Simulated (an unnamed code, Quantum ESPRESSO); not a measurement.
# graphene, 1 layer in a field-effect set-up, part 3 of 7

How rigid are the bands of graphene, 1 layer under field-effect doping?

Quantum ESPRESSO 7.5; plane-wave DFT, PBE, PseudoDojo norm-conserving pseudopotentials; geometry by the unnamed code with PAW datasets.

So far. Step 3 (Self-consistent run: neutral sheet, no gate): The run needed 16 iterations to bring the estimated error under 1e-07 Ry.

### Step 6. Band structure: neutral sheet, no gate

A bands run reads the converged density and follows the path given under K_POINTS.

g0.bands.in

```
&control
  prefix = 'g0.bands'
  outdir = './out'
  pseudo_dir = './pseudo'
  calculation = 'bands'
  tefield = .true.
  dipfield = .true.
/
&system
  ibrav = 0
  nat = 2
  ntyp = 1
  ecutwfc = 74
  ecutrho = 296
  occupations = 'smearing'
  smearing = 'fd'
  degauss = 0.004
  edir = 3
  emaxpos = 0.251636
  eopreg = 0.01
  eamp = 0.0
  nbnd = 10
/
&electrons
  conv_thr = 1e-07
  mixing_beta = 0.4
  electron_maxstep = 120
  mixing_mode = 'local-TF'
/
ATOMIC_SPECIES
  C   12.0110  C.dojo-sr-pbe-0.4.1-standard.upf
CELL_PARAMETERS angstrom
  2.46699999997909 0.00000000000000 0.00000000000000
  -1.23349999998955 2.13648467111810 0.00000000000000
  0.00000000000000 0.00000000000000 22.00000000000000
ATOMIC_POSITIONS crystal
  C   0.666666666667 0.333333333333 0.500000000000
  C   0.333333333333 0.666666666667 0.500000000000
K_POINTS crystal_b
4
  0.0000000000 0.0000000000 0.0000000000 14
  0.5000000000 0.0000000000 0.0000000000 14
  0.3333333333 0.3333333333 0.0000000000 14
  0.0000000000 0.0000000000 0.0000000000 1
```

Launch:

```bash
$ cp -r out/g0.save out/g0.bands.save
$ cp out/g0.xml out/g0.bands.xml
$ OMP_NUM_THREADS=1 mpirun -n 4 pw.x -nk 4 -in g0.bands.in > g0.bands.out
```

The program printed:

```text
[banner, memory and clock lines left out]
Program PWSCF v.7.5 starts

          URL

     Presently no symmetry can be used with electric field

     Atomic positions and unit cell read from directory:
     ./out/g0.bands.save/

     G-vector sticks info

     bravais-lattice index     =            0
     lattice parameter (alat)  =       4.6620  a.u.
     unit-cell volume          =     782.5070 (a.u.)^3
     number of atoms/cell      =            2
     number of atomic types    =            1
     number of electrons       =         8.00
     number of Kohn-Sham states=           10
     kinetic-energy cutoff     =      74.0000  Ry
     charge density cutoff     =     296.0000  Ry
     Exchange-correlation= PBE
                           (   1   4   3   4   0   0   0)

     celldm(1)=   4.661954  celldm(2)=   0.000000  celldm(3)=   0.000000
     celldm(4)=   0.000000  celldm(5)=   0.000000  celldm(6)=   0.000000

     crystal axes: (cart. coord. in units of alat)
               a(1) = (   1.000000   0.000000   0.000000 )
               a(2) = (  -0.500000   0.866025   0.000000 )
               a(3) = (   0.000000   0.000000   8.917714 )

     reciprocal axes: (cart. coord. in units 2 pi/alat)
               b(1) = (  1.000000  0.577350 -0.000000 )
               b(2) = (  0.000000  1.154701  0.000000 )
               b(3) = (  0.000000 -0.000000  0.112136 )

     PseudoPot. # 1 for C  read from file:
     ./pseudo/C.dojo-sr-pbe-0.4.1-standard.upf
     Pseudo is Norm-conserving + core correction, Zval =  4.0
     Generated using ONCVPSP code by D. R. Hamann
     Using radial grid of 1248 points,  4 beta functions with:
                l(1) =   0
                l(2) =   0
                l(3) =   1
                l(4) =   1

     atomic species   valence    mass     pseudopotential
     C                 4.00    12.01100     C ( 1.00)

     No symmetry found

   Cartesian axes

     site n.     atom                  positions (alat units)
         1        C      tau(   1) = (   0.5000000   0.2886751   4.4588569  )
         2        C      tau(   2) = (  -0.0000000   0.5773503   4.4588569  )

     number of k points=    43  Fermi-Dirac smearing, width (Ry)=  0.0040
                       cart. coord. in units 2pi/alat
        k(    1) = (   0.0000000   0.0000000   0.0000000), wk =   0.0465116
        k(    2) = (   0.0357143   0.0206197   0.0000000), wk =   0.0465116
        k(    3) = (   0.0714286   0.0412393   0.0000000), wk =   0.0465116
        k(    4) = (   0.1071429   0.0618590   0.0000000), wk =   0.0465116
        k(    5) = (   0.1428571   0.0824786   0.0000000), wk =   0.0465116
        k(    6) = (   0.1785714   0.1030983   0.0000000), wk =   0.0465116
        k(    7) = (   0.2142857   0.1237179   0.0000000), wk =   0.0465116
        k(    8) = (   0.2500000   0.1443376   0.0000000), wk =   0.0465116
        k(    9) = (   0.2857143   0.1649572   0.0000000), wk =   0.0465116
        k(   10) = (   0.3214286   0.1855769   0.0000000), wk =   0.0465116
        k(   11) = (   0.3571429   0.2061965   0.0000000), wk =   0.0465116
        k(   12) = (   0.3928571   0.2268162   0.0000000), wk =   0.0465116
        k(   13) = (   0.4285714   0.2474358   0.0000000), wk =   0.0465116
        k(   14) = (   0.4642857   0.2680555   0.0000000), wk =   0.0465116
        k(   15) = (   0.5000000   0.2886751   0.0000000), wk =   0.0465116
        k(   16) = (   0.4880952   0.3092948   0.0000000), wk =   0.0465116
        k(   17) = (   0.4761905   0.3299144   0.0000000), wk =   0.0465116
        k(   18) = (   0.4642857   0.3505341   0.0000000), wk =   0.0465116
        k(   19) = (   0.4523810   0.3711537   0.0000000), wk =   0.0465116
        k(   20) = (   0.4404762   0.3917734   0.0000000), wk =   0.0465116
        k(   21) = (   0.4285714   0.4123930   0.0000000), wk =   0.0465116
        k(   22) = (   0.4166667   0.4330127   0.0000000), wk =   0.0465116
        k(   23) = (   0.4047619   0.4536324   0.0000000), wk =   0.0465116
        k(   24) = (   0.3928571   0.4742520   0.0000000), wk =   0.0465116
        k(   25) = (   0.3809524   0.4948717   0.0000000), wk =   0.0465116
        k(   26) = (   0.3690476   0.5154913   0.0000000), wk =   0.0465116
        k(   27) = (   0.3571429   0.5361110   0.0000000), wk =   0.0465116
        k(   28) = (   0.3452381   0.5567306   0.0000000), wk =   0.0465116
        k(   29) = (   0.3333333   0.5773503   0.0000000), wk =   0.0465116
        k(   30) = (   0.3095238   0.5361110   0.0000000), wk =   0.0465116
        k(   31) = (   0.2857143   0.4948717   0.0000000), wk =   0.0465116
        k(   32) = (   0.2619048   0.4536324   0.0000000), wk =   0.0465116
        k(   33) = (   0.2380952   0.4123930   0.0000000), wk =   0.0465116
        k(   34) = (   0.2142857   0.3711537   0.0000000), wk =   0.0465116
        k(   35) = (   0.1904762   0.3299144   0.0000000), wk =   0.0465116
        k(   36) = (   0.1666667   0.2886751   0.0000000), wk =   0.0465116
        k(   37) = (   0.1428571   0.2474358   0.0000000), wk =   0.0465116
        k(   38) = (   0.1190476   0.2061965   0.0000000), wk =   0.0465116
        k(   39) = (   0.0952381   0.1649572   0.0000000), wk =   0.0465116
        k(   40) = (   0.0714286   0.1237179   0.0000000), wk =   0.0465116
        k(   41) = (   0.0476190   0.0824786   0.0000000), wk =   0.0465116
        k(   42) = (   0.0238095   0.0412393   0.0000000), wk =   0.0465116
        k(   43) = (   0.0000000   0.0000000   0.0000000), wk =   0.0465116

     Dense  grid:    67289 G-vectors     FFT dimensions: (  25,  25, 240)

     The potential is recalculated from file :
     ./out/g0.bands.save/charge-density

     Adding external electric field

     Computed dipole along edir(3) :
        Dipole               -0.0002 Ry au,         -0.0006 Debye
        Dipole field         -0.0000 Ry au,

        Potential amp.        0.0003 Ry
        Total length         41.1582 bohr

     Starting wfcs are    8 randomized atomic wfcs +    2 random wfcs

     Band Structure Calculation
     Davidson diagonalization with overlap
     c_bands:  1 eigenvalues not converged

     ethr =  1.25E-09,  avg # of iterations = 57.7

     End of band structure calculation

          k = 0.0000 0.0000 0.0000 (  8417 PWs)   bands (ev):

   -22.0568 -10.1462  -5.5852  -5.5852   0.7475   1.5294   1.8421   2.5572
     2.9453   4.2855

          k = 0.0357 0.0206 0.0000 (  8413 PWs)   bands (ev):

   -22.0267 -10.1102  -5.7100  -5.6511   0.7883   1.5709   1.8840   2.5989
     2.9869   4.3268

          k = 0.0714 0.0412 0.0000 (  8429 PWs)   bands (ev):

   -21.9366 -10.0021  -6.0705  -5.8389   0.9109   1.6951   2.0098   2.7237
     3.1116   4.4508

          k = 0.1071 0.0619 0.0000 (  8457 PWs)   bands (ev):

   -21.7864  -9.8226  -6.6294  -6.1223   1.1153   1.9021   2.2195   2.9318
     3.3195   4.6572

          k = 0.1429 0.0825 0.0000 (  8475 PWs)   bands (ev):

   -21.5767  -9.5726  -7.3405  -6.4689   1.4014   2.1916   2.5131   3.2228
     3.6105   4.9456

          k = 0.1786 0.1031 0.0000 (  8483 PWs)   bands (ev):

   -21.3077  -9.2534  -8.1592  -6.8473   1.7690   2.5631   2.8906   3.5964
     3.9844   5.3143

          k = 0.2143 0.1237 0.0000 (  8483 PWs)   bands (ev):

   -20.9802  -9.0480  -8.8671  -7.2316   2.2180   3.0152   3.3519   4.0511
     4.4407   5.6192

          k = 0.2500 0.1443 0.0000 (  8447 PWs)   bands (ev):

   -20.5948  -9.9768  -8.4170  -7.6022   2.7477   3.5400   3.8970   4.5418
     4.7830   4.9757

          k = 0.2857 0.1650 0.0000 (  8449 PWs)   bands (ev):

   -20.1527 -10.9231  -7.9445  -7.9076   3.3574   3.6657   4.2321   4.5256
     5.2284   5.3970

          k = 0.3214 0.1856 0.0000 (  8423 PWs)   bands (ev):

   -19.6554 -11.8687  -8.2475  -7.3463   2.7127   4.0446   4.8940   5.2216
     5.3044   5.9298

          k = 0.3571 0.2062 0.0000 (  8417 PWs)   bands (ev):

   -19.1052 -12.7992  -8.5040  -6.7458   1.7406   4.7886   5.1898   5.6688
     6.0380   6.7154

          k = 0.3929 0.2268 0.0000 (  8413 PWs)   bands (ev):

   -18.5062 -13.7019  -8.7082  -6.1289   0.8180   5.0283   5.6974   6.5251
     6.9178   7.5823

          k = 0.4286 0.2474 0.0000 (  8411 PWs)   bands (ev):

   -17.8677 -14.5614  -8.8565  -5.5411   0.0039   4.9649   6.6094   7.4577
     7.8817   8.5283

          k = 0.4643 0.2681 0.0000 (  8401 PWs)   bands (ev):

   -17.2241 -15.3391  -8.9464  -5.0756  -0.6003   4.9207   7.6029   8.4602
     8.9289   9.5476

          k = 0.5000 0.2887 0.0000 (  8402 PWs)   bands (ev):

   -16.8234 -15.7847  -8.9765  -4.8875  -0.8351   4.9055   8.5952   8.7423
     9.4265   9.6301

          k = 0.4881 0.3093 0.0000 (  8410 PWs)   bands (ev):

   -16.8148 -15.7762  -9.0217  -4.8753  -0.8381   4.9666   8.6070   8.7549
     9.4277   9.6440

          k = 0.4762 0.3299 0.0000 (  8416 PWs)   bands (ev):

   -16.7891 -15.7507  -9.1545  -4.8385  -0.8474   5.1469   8.6423   8.7926
     9.4294   9.6855

          k = 0.4643 0.3505 0.0000 (  8412 PWs)   bands (ev):

   -16.7461 -15.7085  -9.3675  -4.7773  -0.8645   5.4384   8.7009   8.8552
     9.4248   9.7546

          k = 0.4524 0.3712 0.0000 (  8404 PWs)   bands (ev):

   -16.6860 -15.6500  -9.6499  -4.6917  -0.8915   5.8290   8.7824   8.9426
     9.4027   9.8514

          k = 0.4405 0.3918 0.0000 (  8398 PWs)   bands (ev):

   -16.6087 -15.5760  -9.9891  -4.5817  -0.9315   6.3045   8.8861   9.0542
     9.3478   9.9759

          k = 0.4286 0.4124 0.0000 (  8372 PWs)   bands (ev):

   -16.5143 -15.4877 -10.3720  -4.4475  -0.9884   6.8492   9.0109   9.1897
     9.2465  10.1280

          k = 0.4167 0.4330 0.0000 (  8362 PWs)   bands (ev):

   -16.4028 -15.3868 -10.7861  -4.2892  -1.0666   7.4462   9.0954   9.1555
     9.3485  10.3076

          k = 0.4048 0.4536 0.0000 (  8362 PWs)   bands (ev):

   -16.2742 -15.2763 -11.2186  -4.1069  -1.1709   8.0770   8.9072   9.3177
     9.5300  10.5148

          k = 0.3929 0.4743 0.0000 (  8356 PWs)   bands (ev):

   -16.1285 -15.1611 -11.6566  -3.9010  -1.3058   8.7045   8.7181   9.4947
     9.7354  10.7496

          k = 0.3810 0.4949 0.0000 (  8348 PWs)   bands (ev):

   -15.9659 -15.0499 -12.0846  -3.6714  -1.4753   8.5117   9.3319   9.6819
     9.9723  11.0118

          k = 0.3690 0.5155 0.0000 (  8340 PWs)   bands (ev):

   -15.7863 -14.9591 -12.4810  -3.4186  -1.6819   8.3484   9.8409   9.8732
    10.2728  11.3014

          k = 0.3571 0.5361 0.0000 (  8336 PWs)   bands (ev):

   -15.5897 -14.9180 -12.8123  -3.1429  -1.9266   8.2275  10.0597  10.1670
    10.6396  11.6184

          k = 0.3452 0.5567 0.0000 (  8344 PWs)   bands (ev):

   -15.3765 -14.9698 -13.0318  -2.8446  -2.2083   8.1555  10.2293  10.3533
    10.9057  11.9626

          k = 0.3333 0.5774 0.0000 (  8340 PWs)   bands (ev):

   -15.1466 -15.1463 -13.1049  -2.5244  -2.5237   8.1325  10.3677  10.3679
    10.9717  12.3340

          k = 0.3095 0.5361 0.0000 (  8348 PWs)   bands (ev):

   -15.7903 -14.6368 -12.8886  -3.2396  -1.8183   8.2001   9.6116  10.5035
    10.9111  11.1327

          k = 0.2857 0.4949 0.0000 (  8344 PWs)   bands (ev):

   -16.5844 -14.0621 -12.4184  -4.0299  -1.0303   8.2435   8.4470   9.8857
     9.9668  10.4398

          k = 0.2619 0.4536 0.0000 (  8392 PWs)   bands (ev):

   -17.3902 -13.4243 -11.8284  -4.8518  -0.1662   7.2704   7.8008   8.6054
     9.0205   9.6166

          k = 0.2381 0.4124 0.0000 (  8394 PWs)   bands (ev):

   -18.1611 -12.7259 -11.1660  -5.6689   0.7663   6.1622   6.8976   7.4331
     8.0116   8.4781

          k = 0.2143 0.3712 0.0000 (  8376 PWs)   bands (ev):

   -18.8778 -11.9710 -10.4553  -6.4541   1.7562   5.1452   5.9332   6.3715
     7.0094   7.4327

          k = 0.1905 0.3299 0.0000 (  8411 PWs)   bands (ev):

   -19.5308 -11.1654  -9.7154  -7.1878   2.7891   4.2282   5.0304   5.4211
     6.0881   6.4932

          k = 0.1667 0.2887 0.0000 (  8423 PWs)   bands (ev):

   -20.1142 -10.3176  -8.9650  -7.8561   3.4154   3.8462   4.2194   4.5824
     5.2664   5.6626

          k = 0.1429 0.2474 0.0000 (  8437 PWs)   bands (ev):

   -20.6247  -9.4404  -8.4491  -8.2261   2.7089   3.5102   3.8554   4.5504
     4.9015   4.9419

          k = 0.1190 0.2062 0.0000 (  8465 PWs)   bands (ev):

   -21.0596  -8.9597  -8.5534  -7.5238   2.1100   2.9071   3.2402   3.9427
     4.3318   5.6585

          k = 0.0952 0.1650 0.0000 (  8469 PWs)   bands (ev):

   -21.4172  -9.3829  -7.6860  -6.8871   1.6196   2.4121   2.7369   3.4445
     3.8326   5.1655

          k = 0.0714 0.1237 0.0000 (  8461 PWs)   bands (ev):

   -21.6965  -9.7152  -6.8830  -6.3468   1.2380   2.0263   2.3454   3.0565
     3.4443   4.7810

          k = 0.0476 0.0825 0.0000 (  8445 PWs)   bands (ev):

   -21.8965  -9.9542  -6.2098  -5.9337   0.9654   1.7503   2.0658   2.7792
     3.1670   4.5058

          k = 0.0238 0.0412 0.0000 (  8403 PWs)   bands (ev):

   -22.0167 -10.0982  -5.7500  -5.6737   0.8020   1.5847   1.8980   2.6127
     3.0007   4.3406

          k = 0.0000 0.0000 0.0000 (  8417 PWs)   bands (ev):

   -22.0568 -10.1462  -5.5852  -5.5852   0.7475   1.5294   1.8421   2.5572
     2.9453   4.2855

     XML data file, pseudopotentials, collected wavefunctions

```

Hardware: 4 MPI ranks of Arm Neoverse V2, shared host.

Read from the output:

* valence top, on the run's zero: -2.524 eV
* conduction bottom, on the run's zero: -2.524 eV
* gap by band count: 7.06e-4 eV

Band numbers count within the set of bands kept for display. The electronic bands at the labelled points (eV, zero at the Fermi level; # counts the bands kept):

```csv
point,#1,#2,#3,#4,#5,#6,#7
Γ,-7.62,-3.06,-3.06,3.27,4.05,4.37,5.08
halfway,-7.45,-5.89,-5.08,5.27,6.06,6.42,7.06
M,-13.26,-6.45,-2.36,1.69,7.43,11.12,11.27
halfway,-12.86,-8.26,-1.77,1.46,9.97,11.62,11.68
K,-12.62,-10.58,0.00,0.00,10.66,12.89,12.89
halfway,-7.79,-6.44,-5.33,5.94,6.37,6.74,7.11
Γ,-7.62,-3.06,-3.06,3.27,4.05,4.37,5.08
```

The electronic bands as a text plot (rows in eV, shown from -8.0 to 6.8 only):

```
    6.5 |*      *******                            ********     *
    5.9 |  **********                               **********
    5.3 |*********** **                            *  *****  ****
    4.6 |******* **                                     *********
    4.0 |**** ***      *                         **      ********
    3.4 |*****          **                     **            ****
    2.8 |                 *
    2.2 |                  **                 *
    1.6 |                    ********       **
    0.9 |                            **   **
    0.3 |                              **
   -0.3 |                               **
   -0.9 |                             **  **
   -1.5 |                          ***      **
   -2.1 |                    ******           *
   -2.8 |*                ***                                   *
   -3.4 | ****          **                     **            ***
   -4.0 |    ***       *                         **        ***
   -4.6 |     *****  **                            *     ****
   -5.2 |          **                               **  ***
   -5.8 |       *  * ***                              ***
   -6.5 |       ***     ********                    **  *
   -7.1 |    ***                *                  *  ** ****
   -7.7 |****      *             **              ** **       ****
         Γ                   M           K                      Γ
```

By band count these two levels touch or overlap: there is no gap, and they are no band edges.

(Continued in part 4 of 7.)

[Logs are printed without paths, hosts, clocks, repeated set-up lines and the standing remarks that a program may print on its own settings, such as how far it seeks lower states.]

[Hosts, paths, dates, database ids (printed as entryN), source tags and the programs' standing remarks are cut or masked in the printed files.]

[Maps of the electrostatic potential energy from the unnamed code leave out the sawtooth potential of an applied field or a dipole correction, so their vacuum need not be flat; planar profiles and work functions include it.]
